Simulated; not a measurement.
This TiW₅N₆ structure is the end of a relaxation. The cell was found from a structure generator's guess, not taken from experiment.

Theory: DFT PBE, scalar-relativistic, plane waves, PAW. Cutoff 420 eV, Γ-centred mesh, Gaussian smearing, no spin polarisation.

```
Ti W N
1.0
     2.82324    0.00000    0.00000
     0.00000    4.27029    0.00000
     0.00000    0.00000   10.13538
Ti W N
1 5 6
Direct
  0.50000 0.50000 0.50000
  0.00000 0.00000 0.66739
  0.50000 0.50000 0.81701
  0.00000 0.00000 0.00000
  0.50000 0.50000 0.18299
  0.00000 0.00000 0.33261
  0.00000 0.50000 0.00000
  0.50000 0.00000 0.16248
  0.00000 0.50000 0.34296
  0.50000 0.00000 0.50000
  0.00000 0.50000 0.65704
  0.50000 0.00000 0.83752
```

The zero of energy is the elements' standard structures at the same level (N₂ as a molecule); no fitted shifts are applied.

(1) Find its symmetry and describe it.

(2) What is its formation energy per atom?

(3) Is it a metal?

Answers

(1) Pmmm (No. 47), with Ti and W ordered on rock salt sites. Conventional cell: a = 2.823 Å, b = 4.270 Å, c = 10.135 Å. Around Ti lie 6 N at 2.13–2.14 Å, 2 Ti at 2.82 Å and 10 W at 3.07–3.21 Å; W on a site of symmetry mm2 is surrounded by 6 N at 2.14–2.23 Å, 6 W at 2.82–2.98 Å and 4 Ti at 3.07 Å; W on a second site of symmetry mm2 has 4 N at 2.15 Å, 2 N at 2.33 Å, 6 W at 2.82–2.98 Å, 4 W at 3.16 Å and 1 Ti at 3.21 Å; N on a site of symmetry mmm has 2 W at 2.14 Å and 4 W at 2.33 Å; 4 more sites not described.

(2) −0.09 eV/atom. It lies below the elements, which doesn't yet make it stable against other compounds or structures.

(3) Yes, bands cross the Fermi level on the 14×10×4 mesh.

The last run used a 14×10×4 mesh (in the run's order of axes) for its 12-atom cell and Gaussian smearing of 0.10 eV. These runs have no spin–orbit coupling, which can matter for W. Symmetry constrained the relaxation, so the result can be a saddle point.

Wall times with 12 atoms in the input, where recorded: PBE single point, 27 s; PBE cell relaxation (2 runs), 2 to 3.2 min each. They ran on 4 threads of Intel Xeon at 2.6 GHz (Ice Lake). Launch command: `dft run input.yaml --threads 4 --pin off --max-ram 8192MiB --backend cpu --events-out ev --progress --plain --runs-dir out`. Each time covers all that its run computed. The hosts were shared, so the times are rough. The program was a development build.
